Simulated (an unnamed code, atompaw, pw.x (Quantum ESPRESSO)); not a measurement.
**From atom to crystal: PAW (atompaw) potential for samarium (Sm)**

```
Element                 : Sm
Generator               : atompaw 4.2.0.5
Type                    : PAW
Functional              : PBEsol
Relativity              : scalar-relativistic
Frozen core             : [Kr] 4d10
Valence charge          : 16
Reference configuration : 4f6 5s2 5p6 5d0 6s1 6p1
Partial waves           : 5s (bound): rc 2.50 bohr; 6s (bound): rc 3.00 bohr; 5p (bound): rc 2.55 bohr; 6p (bound): rc 2.95 bohr; 5d (bound, empty): rc 3.00 bohr; 5d channel at 4.4 Ry: rc 3.00 bohr; 4f (bound): rc 1.65 bohr; 4f channel at 0.35 Ry: rc 1.65 bohr
Local potential         : troulliermartins scheme with l = 4 at 1 Ry, radius 2.30 bohr
Core correction         : smooth core density matched at 1.50 bohr
Augmentation charge     : sinc compensation charge, radius 2.75 bohr; PAW radius 3.00 bohr; waves and projectors: modrrkj vanderbiltortho
```

Crystal test: sc Sm in pw.x 7.5, no spin, 13³ k-points, Fermi–Dirac smearing 0.01 Ry, cutoffs 110/900 Ry. The reference is all-electron LAPW (unnamed code) with the same functional, mesh and smearing; V0 and B0 come from Birch–Murnaghan fits to the pressures at five volumes. Errors are pseudo minus all-electron; Δ is the rms difference of the E(V) curves that follow from these fits, minima aligned, over ±6 % about the mean V0. Mesh and smearing are coarse, so the numbers serve the comparison and aren't converged zero-temperature values; the lattice is a test structure that the element need not adopt. Spin polarisation and strong correlation are left out, which matters for this element.

All-electron: a0 = 2.534 Å (V0 = 16.26 Å³/atom), B0 = 121.4 GPa.

Problem. How far does the potential miss the all-electron equation of state?

Solution. converged, but broken (pressure over 100 GPa off). The pressure does not cross zero within the volumes sampled, so no fit is given. The largest radius (3.00 bohr) exceeds half the bond length (2.40 bohr), so the spheres overlap, which is one possible source of error among others. The pseudo pressure rises with volume over part of the range, a mechanical instability. A pressure error of this size marks a broken potential; the numbers have no physical meaning.

```tsv
V (Å³/atom)	P all-electron (GPa)	P pseudo (GPa)
15.514	6.65	-1603.04
15.922	2.75	-1662.75
16.330	-0.49	-1591.23
16.738	-3.20	-1683.19
17.146	-5.41	-1813.34
```

Problem. At the middle volume, how do free energy and pressure move when the wave cutoff is lowered (ecutrho held at 900 Ry)?

Solution.

| cutoff (Ry) | shift of F (meV/atom) | shift of P (GPa) |
| --- | --- | --- |
| 50 | +18381631.6 | -799125.61 |
| 66 | +2308686.8 | -111500.95 |
| 88 | +183100.5 | -16199.26 |

Input at the middle volume:

```
&control
  calculation='scf', prefix='x', pseudo_dir='./', outdir='./tmp', tstress=.true., disk_io='none'
/
&system
  ibrav=0, nat=1, ntyp=1, ecutwfc=110, ecutrho=900, nbnd=16,
  occupations='smearing', smearing='fd', degauss=0.01
/
&electrons
  conv_thr=1e-09, mixing_beta=0.4, electron_maxstep=70
/
ATOMIC_SPECIES
Sm 1.0 Sm.UPF
CELL_PARAMETERS angstrom
  2.53704826 0.00000000 0.00000000
  0.00000000 2.53704826 0.00000000
  0.00000000 0.00000000 2.53704826
ATOMIC_POSITIONS crystal
Sm 0.0000 0.0000 0.0000
K_POINTS automatic
13 13 13 0 0 0
```

```bash
pw.x < Sm.scf.in > Sm.scf.out
```

Lines of the output:

```
Message from routine setup:
     using ibrav=0 with symmetry is DISCOURAGED, use correct ibrav instead
     lattice parameter (alat)  =       4.7943  a.u.
     unit-cell volume          =     110.2003 (a.u.)^3
     number of electrons       =        16.00
     number of Kohn-Sham states=           16
     kinetic-energy cutoff     =     110.0000  Ry
     charge density cutoff     =     900.0000  Ry
     scf convergence threshold =      1.0E-09
     Exchange-correlation= SLA PW PSX PSC
     number of k points=    84  Fermi-Dirac smearing, width (Ry)=  0.0100
     iteration #  1     ecut=   110.00 Ry     beta= 0.40
     negative rho (up, down):  1.310E+01 0.000E+00
     total energy              =   -6432.59224201 Ry
     estimated scf accuracy    <    1544.51505323 Ry
     iteration #  2     ecut=   110.00 Ry     beta= 0.40
     negative rho (up, down):  5.441E+01 0.000E+00
     total energy              =   -5726.53884160 Ry
     estimated scf accuracy    <     624.83235943 Ry
     iteration #  3     ecut=   110.00 Ry     beta= 0.40
     negative rho (up, down):  5.291E+01 0.000E+00
     total energy              =   -5741.65446153 Ry
     estimated scf accuracy    <       0.84157532 Ry
     iteration #  4     ecut=   110.00 Ry     beta= 0.40
     negative rho (up, down):  5.326E+01 0.000E+00
     total energy              =   -5741.53517227 Ry
     estimated scf accuracy    <       0.07476552 Ry
     iteration #  5     ecut=   110.00 Ry     beta= 0.40
     negative rho (up, down):  5.359E+01 0.000E+00
     total energy              =   -5741.51545956 Ry
     estimated scf accuracy    <       0.02443138 Ry
     iteration #  6     ecut=   110.00 Ry     beta= 0.40
     negative rho (up, down):  5.348E+01 0.000E+00
     total energy              =   -5741.51815816 Ry
     estimated scf accuracy    <       0.00921990 Ry
     iteration #  7     ecut=   110.00 Ry     beta= 0.40
     c_bands:  1 eigenvalues not converged
     negative rho (up, down):  5.348E+01 0.000E+00
     total energy              =   -5741.51941835 Ry
     estimated scf accuracy    <       0.00001214 Ry
     iteration #  8     ecut=   110.00 Ry     beta= 0.40
     c_bands:  1 eigenvalues not converged
     c_bands:  1 eigenvalues not converged
     c_bands:  1 eigenvalues not converged
     c_bands:  1 eigenvalues not converged
     c_bands:  1 eigenvalues not converged
     c_bands:  1 eigenvalues not converged
     c_bands:  1 eigenvalues not converged
     [... 9 repeated lines left out ...]
     negative rho (up, down):  5.347E+01 0.000E+00
     total energy              =   -5741.51877714 Ry
     estimated scf accuracy    <       0.00000460 Ry
     iteration #  9     ecut=   110.00 Ry     beta= 0.40
     [... 1 repeated lines left out ...]
     negative rho (up, down):  5.348E+01 0.000E+00
     total energy              =   -5741.51908815 Ry
     estimated scf accuracy    <       0.00002962 Ry
     iteration # 10     ecut=   110.00 Ry     beta= 0.40
     negative rho (up, down):  5.348E+01 0.000E+00
     total energy              =   -5741.51902754 Ry
     estimated scf accuracy    <       0.00000058 Ry
     iteration # 11     ecut=   110.00 Ry     beta= 0.40
     negative rho (up, down):  5.348E+01 0.000E+00
     total energy              =   -5741.51901288 Ry
     estimated scf accuracy    <       0.00000010 Ry
     iteration # 12     ecut=   110.00 Ry     beta= 0.40
     negative rho (up, down):  5.348E+01 0.000E+00
     total energy              =   -5741.51897242 Ry
     estimated scf accuracy    <       0.00000006 Ry
     iteration # 13     ecut=   110.00 Ry     beta= 0.40
     negative rho (up, down):  5.348E+01 0.000E+00
     total energy              =   -5741.51898222 Ry
     estimated scf accuracy    <          1.8E-09 Ry
     iteration # 14     ecut=   110.00 Ry     beta= 0.40
     negative rho (up, down):  5.348E+01 0.000E+00
     the Fermi energy is   -90.1540 ev
!    total energy              =   -5741.51898210 Ry
     estimated scf accuracy    <          1.0E-10 Ry
     smearing contrib. (-TS)   =      -0.00172875 Ry
     convergence has been achieved in  14 iterations
     negative rho (up, down):  5.348E+01 0.000E+00
          total   stress  (Ry/bohr**3)                   (kbar)     P=   -15912.34
     Message from routine punch:
     Nothing written, as per user request (disk_io='none')
```

The 8 pw.x runs together took about 7.4 min on one core of a shared server CPU.
